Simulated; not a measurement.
# Cs$_{2}$NaYCl$_{6}$, a known structure type with other elements, at an estimated volume

```xyz
10
Lattice="0.0000 5.4079 5.4079 5.4079 0.0000 5.4079 5.4079 5.4079 0.0000" Properties=species:S:1:pos:R:3 pbc="T T T"
Na    5.4079    5.4079    5.4079
Cl    2.6455    5.4079    5.4079
Cl    5.4079    2.6455    5.4079
Cl    8.1702    5.4079    5.4079
Cl    5.4079    8.1702    5.4079
Cl    5.4079    5.4079    2.6455
Cl    5.4079    5.4079    8.1702
Y     0.0000    0.0000    0.0000
Cs    2.7039    2.7039    2.7039
Cs    8.1118    8.1118    8.1118
```

The numbers come from plane-wave PAW DFT: r2SCAN, no spin polarisation, 500 eV, 4×4×4 Γ-centred k points, fermi-dirac occupations (width 0.1 eV). Nothing was relaxed.

**Band edges.** Within 0.7 eV of the edges, the states project mainly on Cl p (98 %) below the gap and on Y d (81 %) above it.
**Forces.** The largest is on Cl2 (and as large on other atoms): 0.10 eV/Å, components (-0.10, 0.00, 0.00). It makes 0° with the line to a nearest neighbour, Y8 at 2.65 Å, pointing towards it.
**Contacts.** Cl–Y at 2.65 Å: least valence density 0.31 e/Å³ and ELF 0.16 there. Na–Cl at 2.76 Å: least valence density 0.09 e/Å³ and ELF 0.02 there, a closed-shell (ionic or weak) contact. Cs–Cl at 3.82 Å: least valence density 0.04 e/Å³ and ELF 0.02 there, so no covalent bond. These are pseudo-fields; inside the PAW spheres they differ from the all-electron ones.
**Electronic structure.** The gap is 5.59 eV, direct at the points sampled.
**Stress.** The pressure is -0.5 GPa (compression positive), so with the atoms held at these fractions the cell would first shrink.

Origin: a known structure type with other elements, at an estimated volume, so it need not be a known compound.

Run time: the run behind this (10 atoms in its input) took 83 s on one thread (processor not recorded). The program was a development build.
